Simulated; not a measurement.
Method: PBE, no spin polarisation; PAW, plane waves to 420 eV, 7×7×7 Γ-centred mesh, fermi-dirac occupations (width 0.0784 eV), atoms fixed.

Computed maps in the lattice plane spanned by b (left to right, 4.78 Å, 14 points from zero) and c (bottom to top, 4.78 Å, 14 points from zero), 90° apart, at height 0.000 along a. The fields are smooth PAW ones with compensation charges, not the true ones near nuclei.

Valence density. Digits on a logarithmic scale: 0 up to 0.03 e/Å³, each further digit a factor of 1.6, 9 from 1.3 e/Å³ up:
```
99963322233699
99753333333579
66544445444456
33344677764433
23346799976433
22347999997432
22357999997532
22347999997432
23346799976433
33344677764433
66544445444456
99753333333579
99963322233699
99963222223699
```

The cell is YPb₃. Which atoms lie within 0.2 Å of this plane, and where (fractions of b and c)?

Y at (0.00, 0.00), Pb at (0.50, 0.50). The whole cell:
```
Y Pb
1.0
     4.77894    0.00000    0.00000
     0.00000    4.77894    0.00000
     0.00000    0.00000    4.77894
Y Pb
1 3
Direct
  0.00000 0.00000 0.00000
  0.00000 0.50000 0.50000
  0.50000 0.00000 0.50000
  0.50000 0.50000 0.00000
```

Origin: a known structure type with other elements, at an estimated volume, so it need not be a known compound.

Run time: the run behind this (4 atoms in its input) took 20 s (wall time) on one thread (processor not recorded). The program was a development build.
